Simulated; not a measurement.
Method: DFT PBE, scalar-relativistic, plane waves, PAW. Settings: cutoff 420 eV, Γ-centred meshes spaced at most about 0.3 Å⁻¹, and about 0.25 Å⁻¹ or finer for metals (2π included), Gaussian smearing. No spin polarisation.

All energies are static (0 K, no zero-point motion).

Two relaxed structures of Y₃TaF₂:

1.

```
Y Ta F
1.0
     7.02971    0.00000    0.00000
    -3.51485    6.08790    0.00000
     0.00000    0.00000    3.39879
Y Ta F
3 1 2
Direct
  0.36431 0.00000 0.00000
  0.00000 0.36431 0.00000
  0.63569 0.63569 0.00000
  0.00000 0.00000 0.50000
  0.33333 0.66667 0.00000
  0.66667 0.33333 0.00000
```

2.

```
Y Ta F
1.0
     3.36520    0.00000    0.00000
    -1.68260    2.91435    0.00000
     0.00000    0.00000   12.09824
Y Ta F
3 1 2
Direct
  0.00000 0.00000 0.50000
  0.33333 0.66667 0.20167
  0.66667 0.33333 0.79833
  0.00000 0.00000 0.00000
  0.33333 0.66667 0.65890
  0.66667 0.33333 0.34110
```

Question: Which is lower in energy, and by how much?

Answer: Cell 1 is lower, by 87 meV/atom. Cell 1 has space group P-62m (No. 189), 24.2 Å³/atom and no gap on its mesh; cell 2 has space group P-3m1 (No. 164), 19.8 Å³/atom and no gap. Counting F atoms around Ta and Y (those within 1.25 times the shortest such distance or 1.15 times the sum of covalent radii, 1.27 where that leaves under three; a plus sign parts nearer from farther groups; the shortest distance is added where it exceeds 1.18 times the sum of covalent radii; a slash parts the counts of unlike sites), cell 1 has Y 2, Ta 12 from 4.4 Å and cell 2 has Y 3/6, Ta 6+6 from 4.6 Å. The lower one is the more open, so pressure narrows the difference. In cell 1, Y is surrounded by 2 F at 2.24 Å, 2 Ta at 3.07 Å, 2 Y at 3.40 Å and 4 Y at 3.88 Å; Ta is surrounded by 6 Y at 3.07 Å and 2 Ta at 3.40 Å; F is surrounded by 3 Y at 2.24 Å. In cell 2, around Y on a site of symmetry -3m lie 6 F at 2.73 Å, 6 Y at 3.37 Å and 6 Y at 4.10 Å; Ta has 6 Y at 3.12 Å and 6 Ta at 3.37 Å; F has 3 Y at 2.57 Å, 3 Y at 2.73 Å and 6 F at 3.37 Å; 1 more site not described. Both come from invented guesses.

Spin–orbit coupling, which can matter for Ta, is left out. Cells relaxed within their symmetry can be saddle points.
